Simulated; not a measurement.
# Lu2InGe2 (element-swapped structure): how the settings move a single-point run

Aim: see which settings change the result for Lu2InGe2 (element-swapped structure), by how much, and at what cost.

Computed with an electronic-structure code (reference: DFT LDA, plane waves, PAW, scalar-relativistic, no spin polarisation, unless a step's input says otherwise).

1 further run of the same task is left out (set aside as unsound or not needed).

## Step 1: The structure to begin with

It takes space group P4/mbm (No. 127, tetragonal). The conventional cell has a = 7.191 Å, b = 7.191 Å, c = 4.123 Å, α = 90.00°, β = 90.00°, γ = 90.00°. Lu (site symmetry m2m) is surrounded by 6 Ge at 2.89 to 3.01 Å. In (site symmetry 4/m) has 4 Ge at 2.85 Å as nearest neighbours. Around Ge (site symmetry m2m) lie 1 Ge at 2.49 Å and 2 In at 2.85 Å.

As a file:

```cif
data_structure
_symmetry_space_group_name_H-M 'P4/mbm'
_symmetry_Int_Tables_number 127
_cell_length_a 7.1911
_cell_length_b 7.1911
_cell_length_c 4.1228
_cell_angle_alpha 90.000
_cell_angle_beta 90.000
_cell_angle_gamma 90.000
_cell_volume 213.20
loop_
_atom_site_label
_atom_site_type_symbol
_atom_site_symmetry_multiplicity
_atom_site_Wyckoff_symbol
_atom_site_fract_x
_atom_site_fract_y
_atom_site_fract_z
_atom_site_occupancy
Lu1 Lu 4 h 0.17773 0.67773 0.50000 1
In1 In 2 a 0.00000 0.00000 0.00000 1
Ge1 Ge 4 g 0.37749 0.87749 0.00000 1
```

## Step 2: Reference

The input, input.yaml:

```yaml
crystal:
  lattice:
    - [7.191113, 0.0, 0.0]
    - [0.0, 7.191113, 0.0]
    - [0.0, 0.0, 4.122804]
  atoms:
    - { symbol: Lu, position: [0.17773, 0.67773, 0.5] }
    - { symbol: Lu, position: [0.32227, 0.17773, 0.5] }
    - { symbol: Lu, position: [0.82227, 0.32227, 0.5] }
    - { symbol: Lu, position: [0.67773, 0.82227, 0.5] }
    - { symbol: In, position: [0.0, 0.0, 0.0] }
    - { symbol: In, position: [0.5, 0.5, 0.0] }
    - { symbol: Ge, position: [0.37749, 0.87749, 0.0] }
    - { symbol: Ge, position: [0.12251, 0.37749, 0.0] }
    - { symbol: Ge, position: [0.62251, 0.12251, 0.0] }
    - { symbol: Ge, position: [0.87749, 0.62251, 0.0] }
  symmetry: { tolerance: 0.0003 }
kpoints:
  mp_grid: { grid: [3, 3, 5], shift: [0, 0, 0] }
magnetization:
  spin_polarized: false
scf:
  occupations: { method: fermi_dirac }
hamiltonian:
  pseudopotentials: { kind: paw }
  xc: lda
basis:
  ecutwfc: 420
output:
  forces: true
  stress: true
  eigenvalues: true
```

Run with:

```console
$ dft run input.yaml --threads 1 --pin off --max-ram 2560MiB --backend cpu --events-out ev --progress --plain --runs-dir out
```

What it wrote, shortened:

```text
Warning: RAYON_NUM_THREADS=1 ignored (pool sized by the plan → 1); use --threads N
[...]
Pseudopotentials: kind: paw
Pseudopotential: Lu, paw, valence charge 25, recommended cutoff 420 eV (normal), Lu.paw
Pseudopotential: In, paw, valence charge 13, recommended cutoff 420 eV (normal), In.paw
Pseudopotential: Ge, paw, valence charge 14, recommended cutoff 420 eV (normal), Ge.paw
Functional definition: SPW92
[...]
Crystal: 10 atoms, lattice volume = 213.199 Å³
Basis set: ecut = 420 eV, 4149 PW (Γ)
Bands: 110, of which v1, the nominal top of the filled ones, is band 91 counted from 1 (90 counted from 0)
Symmetry: 16 space group operations
Space group: P4/mbm (ITA 127), of the structure as read, at distance tolerance 1.8e-3 Å
k-points: 9 of 45
[...]
SCF iter   1: F=—  HF=-85755.954395 eV  |F-HF|=—  |Δ(HF+E_count)|=         —  Δρ=6.41e-3  dr2=4.37e-2  ethr=1.77e-3  ⟨swp⟩=6.3  Hψ=3970  notcnv=0  defer=8
[...]
SCF iter   9: F=-85755.929168 eV  HF=-85755.929168 eV  |F-HF|=9.46e-9  |Δ(HF+E_count)|=   1.24e-7  Δρ=1.88e-6  dr2=4.87e-9  ethr=4.62e-11  ⟨swp⟩=6.2  Hψ=4601  notcnv=0
[...]
SCF converged after 9 iterations
Free energy (F): -85755.929168 eV
[...]
E sigma→0 (E₀):  -85755.876157 eV
Entropy (-TS):   -0.106021 eV (-10.602 meV/atom)
Fermi energy:    14.240876 eV
[...]
--- Forces (eV/Å), atoms counted from 1 ---
  atom   1  Lu     0.01568288     0.01568288     0.00000000
  atom   2  Lu    -0.01568288     0.01568288     0.00000000
  atom   3  Lu    -0.01568288    -0.01568288     0.00000000
  atom   4  Lu     0.01568288    -0.01568288     0.00000000
  atom   5  In     0.00000000    -0.00000000     0.00000000
  atom   6  In     0.00000000     0.00000000     0.00000000
  atom   7  Ge    -0.07110016    -0.07110016     0.00000000
  atom   8  Ge     0.07110016    -0.07110016     0.00000000
[...]
--- Stress (GPa, compression-positive) ---
       -3.795371       0.000000       0.000000
        0.000000      -3.795371       0.000000
        0.000000       0.000000      -6.208095
  P = ⅓ Tr σ = -4.5996 GPa (-45.996 kbar)
--- Band table (eV; the first three rows and the last of 9) ---
[...]
```

Run time: 14 s. Hardware: 1 thread of Intel Xeon Platinum 8375C at 2.90GHz (Ice Lake), shared host; peak memory 0.71 GiB.

## Step 3: Variant: symmetry.detect false, preconditioner local_kerker, ecutwfc 500 eV, tolerance left out

Edit input.yaml of step 2 so:

```diff
@@ -16,3 +16,3 @@
     - { symbol: Ge, position: [0.87749, 0.62251, 0.0] }
-  symmetry: { tolerance: 0.0003 }
+  symmetry: { detect: false }
 kpoints:
@@ -23,2 +23,3 @@
   occupations: { method: fermi_dirac }
+  mixing: { preconditioner: local_kerker }
 hamiltonian:
@@ -27,3 +28,3 @@
 basis:
-  ecutwfc: 420
+  ecutwfc: "500 eV"
 output:
```

Run with:

```console
$ dft run input.yaml --threads 1 --pin off --max-ram 2560MiB --backend cpu --events-out ev --progress --plain --runs-dir out
```

What it wrote, shortened:

```text
Warning: RAYON_NUM_THREADS=1 ignored (pool sized by the plan → 1); use --threads N
[...]
[... 5 set-up lines as earlier in the session ...]
[...]
Crystal: 10 atoms, lattice volume = 213.199 Å³
Basis set: ecut = 500 eV, 5335 PW (Γ)
Bands: 110, of which v1, the nominal top of the filled ones, is band 91 counted from 1 (90 counted from 0)
Symmetry: 1 space group operations
k-points: 23 of 45 (time reversal used)
[...]
SCF iter   1: F=—  HF=-85755.958316 eV  |F-HF|=—  |Δ(HF+E_count)|=         —  Δρ=6.40e-3  dr2=4.38e-2  ethr=1.77e-3  ⟨swp⟩=5.0  Hψ=9784  notcnv=0  defer=3
[...]
SCF iter   9: F=-85755.938426 eV  HF=-85755.938426 eV  |F-HF|=1.60e-8  |Δ(HF+E_count)|=   1.78e-9  Δρ=1.34e-6  dr2=4.21e-9  ethr=4.67e-12  ⟨swp⟩=5.1  Hψ=9640  notcnv=0
[...]
SCF converged after 9 iterations
Free energy (F): -85755.938426 eV
[...]
E sigma→0 (E₀):  -85755.885415 eV
Entropy (-TS):   -0.106024 eV (-10.602 meV/atom)
Fermi energy:    14.240542 eV
[...]
--- Forces (eV/Å), atoms counted from 1 ---
  atom   1  Lu     0.01569098     0.01570297     0.00000002
  atom   2  Lu    -0.01570354     0.01569323     0.00000002
  atom   3  Lu    -0.01569045    -0.01568282     0.00000001
  atom   4  Lu     0.01570738    -0.01571325     0.00000001
  atom   5  In    -0.00000237    -0.00000603    -0.00000000
  atom   6  In    -0.00000202     0.00000597    -0.00000000
  atom   7  Ge    -0.07093565    -0.07093928    -0.00000001
  atom   8  Ge     0.07093526    -0.07093259    -0.00000000
[...]
--- Stress (GPa, compression-positive) ---
       -3.796587      -0.000005      -0.000000
       -0.000005      -3.796587      -0.000000
       -0.000000      -0.000000      -6.207392
  P = ⅓ Tr σ = -4.6002 GPa (-46.002 kbar)
--- Band table (eV; the first three rows and the last of 23) ---
[...]
```

Run time: 76 s. Hardware: 1 thread of Intel Xeon Platinum 8375C at 2.90GHz (Ice Lake), shared host; peak memory 0.94 GiB.

Changing the use of symmetry, mixing and cutoff moves the energy by -0.9 meV/atom. More plane waves (500 against 420 eV) lower the energy, so the reference carries about that much basis error. Cost: 76 s against 14 s.

## Step 4: Changed: symmetry.detect false, lower_state_search standard, xc pbe, tolerance left out

Edit input.yaml of step 2 so:

```diff
@@ -16,3 +16,3 @@
     - { symbol: Ge, position: [0.87749, 0.62251, 0.0] }
-  symmetry: { tolerance: 0.0003 }
+  symmetry: { detect: false }
 kpoints:
@@ -23,5 +23,6 @@
   occupations: { method: fermi_dirac }
+  lower_state_search: standard
 hamiltonian:
   pseudopotentials: { kind: paw }
-  xc: lda
+  xc: pbe
 basis:
@@ -32 +33,5 @@
   eigenvalues: true
+  write_density: true
+  write_potential: true
+  elf: true
+  volumetric_format: npy
```

Run with:

```console
$ dft run input.yaml --threads 1 --pin off --max-ram 2560MiB --backend cpu --events-out ev --progress --plain --runs-dir out
```

What it wrote, shortened:

```text
Warning: RAYON_NUM_THREADS=1 ignored (pool sized by the plan → 1); use --threads N
[...]
[... 4 set-up lines as earlier in the session ...]
Functional definition: PBE
[...]
Crystal: 10 atoms, lattice volume = 213.199 Å³
Basis set: ecut = 420 eV, 4149 PW (Γ), exchange–correlation on 100×100×60 points (8 copies of the dense FFT grid, shifted against one another)
Bands: 110, of which v1, the nominal top of the filled ones, is band 91 counted from 1 (90 counted from 0)
[... 1 set-up line as earlier in the session ...]
k-points: 23 of 45 (time reversal used)
[...]
SCF converged after 8 iterations
Free energy (F): -87311.248912 eV
[...]
E sigma→0 (E₀):  -87311.194815 eV
Entropy (-TS):   -0.108194 eV (-10.819 meV/atom)
Fermi energy:    14.622449 eV
[...]
--- Forces (eV/Å), atoms counted from 1 ---
  atom   1  Lu     0.01425131     0.01424789     0.00000036
  atom   2  Lu    -0.01424598     0.01423962     0.00000019
  atom   3  Lu    -0.01423862    -0.01423932     0.00000031
  atom   4  Lu     0.01423694    -0.01424576     0.00000037
  atom   5  In     0.00000083    -0.00000582    -0.00000010
  atom   6  In    -0.00000455     0.00000357     0.00000003
  atom   7  Ge    -0.10696920    -0.10697032    -0.00000017
  atom   8  Ge     0.10696948    -0.10696677     0.00000005
[...]
--- Stress (GPa, compression-positive) ---
        2.908610       0.000008      -0.000002
        0.000008       2.908611      -0.000002
       -0.000002      -0.000002       0.447100
  P = ⅓ Tr σ = 2.0881 GPa (20.881 kbar)
--- Band table (eV; the first three rows and the last of 23) ---
[...]
```

It took 86 s on 1 thread of Intel Xeon Platinum 8375C at 2.90GHz (Ice Lake), shared host; peak memory 0.85 GiB.

After a change of functional the difference of the totals has no physical meaning; the pressure goes from -4.6 to 2.1 GPa and the largest force goes from 0.10 to 0.15 eV/Å. The search for lower states changed too.

## Step 5: The same system, input altered

Edit input.yaml of step 2 so:

```diff
@@ -23,2 +23,3 @@
   occupations: { method: fermi_dirac }
+  eigensolver: { kind: davidson }
 hamiltonian:
@@ -32 +33,2 @@
   eigenvalues: true
+total_charge: 1
```

Run with:

```console
$ dft run input.yaml --threads 1 --pin off --max-ram 2560MiB --backend cpu --events-out ev --progress --plain --runs-dir out
```

What it wrote, shortened:

```text
Warning: RAYON_NUM_THREADS=1 ignored (pool sized by the plan → 1); use --threads N
[...]
[... 5 set-up lines as earlier in the session ...]
[...]
Crystal: 10 atoms, lattice volume = 213.199 Å³
Basis set: ecut = 420 eV, 4149 PW (Γ)
Bands: 109, of which v1, the nominal top of the filled ones, is band 91 counted from 1 (90 counted from 0)
[... 2 set-up lines as earlier in the session ...]
k-points: 9 of 45
[...]
SCF iter   1: F=—  HF=-85770.793531 eV  |F-HF|=—  |Δ(HF+E_count)|=         —  Δρ=3.09e-2  dr2=1.84e0  ethr=1.77e-3  ⟨swp⟩=6.4  Hψ=3944  notcnv=0
[...]
SCF converged after 11 iterations
Free energy (F): -85769.986255 eV
[...]
E sigma→0 (E₀):  -85769.933377 eV
Entropy (-TS):   -0.105756 eV (-10.576 meV/atom)
Fermi energy:    13.895426 eV
[...]
--- Forces (eV/Å), atoms counted from 1 ---
  atom   1  Lu    -0.02763144    -0.02763144     0.00000000
  atom   2  Lu     0.02763144    -0.02763144     0.00000000
  atom   3  Lu     0.02763144     0.02763144     0.00000000
  atom   4  Lu    -0.02763144     0.02763144     0.00000000
  atom   5  In     0.00000000    -0.00000000     0.00000000
  atom   6  In     0.00000000     0.00000000     0.00000000
  atom   7  Ge     0.00632677     0.00632677     0.00000000
  atom   8  Ge    -0.00632677     0.00632677     0.00000000
[...]
--- Stress (GPa, compression-positive) ---
       -1.668011       0.000000       0.000000
        0.000000      -1.668011       0.000000
        0.000000       0.000000      -1.645662
  P = ⅓ Tr σ = -1.6606 GPa (-16.606 kbar)
--- Band table (eV; the first three rows and the last of 9) ---
[...]
```

Wall time 25 s (1 thread of Intel Xeon Platinum 8375C at 2.90GHz (Ice Lake), shared host); peak memory 0.69 GiB.

## Step 6: Checking the result

The program finished normally. Convergence says nothing about whether the input makes sense.

Look at the input: total_charge is 1. The net charge is not the one intended, so the run treats another number of electrons.

To undo it: delete total_charge (the default then holds).

Total energies don't compare across a change of charge; the pressure goes from -4.6 to -1.7 GPa and the largest force goes from 0.10 to 0.04 eV/Å. A charged periodic cell is neutralised by a uniform background, so its energy and pressure also depend on the cell's size. Cost: 11 SCF cycles against 9, 25 s against 14 s.

## Step 7: Side by side

| run | ending | energy change | pressure (GPa) | gap (eV) | force (eV/Å) | cycles | time |
| --- | --- | --- | --- | --- | --- | --- | --- |
| reference | converged | 0 | -4.6 | 0.00 | 0.10 | 9 | 14 s |
| 1: symmetry.detect false, preconditioner local_kerker, ecutwfc 500 eV, tolerance left out | converged | -0.9 meV/atom | -4.6 | 0.00 | 0.10 | 9 | 76 s |
| 2: symmetry.detect false, lower_state_search standard, xc pbe, tolerance left out | converged | not comparable | 2.1 | 0.00 | 0.15 | 8 | 86 s |
| 3: eigensolver.kind davidson, total_charge 1 | converged | not comparable | -1.7 | 0.00 | 0.04 | 11 | 25 s |

Times don't compare one to one where runs were asked for different outputs or read a saved state (see the inputs); cycles may leave out searches for a lower state.

Residual by cycle in the longest SCF loop of each run; runs are numbered as in the table. The quantity is the density residual dr2, in eV.

| cycle | reference | run 1 | run 2 | run 3 |
| --- | --- | --- | --- | --- |
| 1 | 0.0437 | 0.0438 | 0.00507 | 1.84 |
| 2 | 0.0133 | 0.0135 | 0.00142 | 0.338 |
| 3 | 0.00255 | 0.00219 | 3.8e-4 | 0.263 |
| 4 | 5.5e-4 | 2.9e-4 | 6.3e-5 | 0.0192 |
| 5 | 7.9e-5 | 4.4e-5 | 1.5e-5 | 0.00196 |
| 6 | 5.4e-6 | 1.9e-6 | 8.0e-7 | 3.3e-4 |
| 7 | 4.5e-7 | 1.0e-7 | 8.0e-8 | 4.6e-5 |
| 8 | 8.4e-8 | 8.5e-9 | 2.3e-8 | 7.8e-6 |
| 9 | 4.9e-9 | 4.2e-9 | - | 9.4e-7 |
| 10 | - | - | - | 1.5e-7 |
| 11 | - | - | - | 1.1e-8 |

**Reading.** «symmetry.detect false, preconditioner local_kerker, ecutwfc 500 eV, tolerance left out» moves the energy by -0.9 meV/atom.

Caveats on the reference run: its mesh is coarse for a cell with so small a gap or none; the structure is made up and not relaxed.
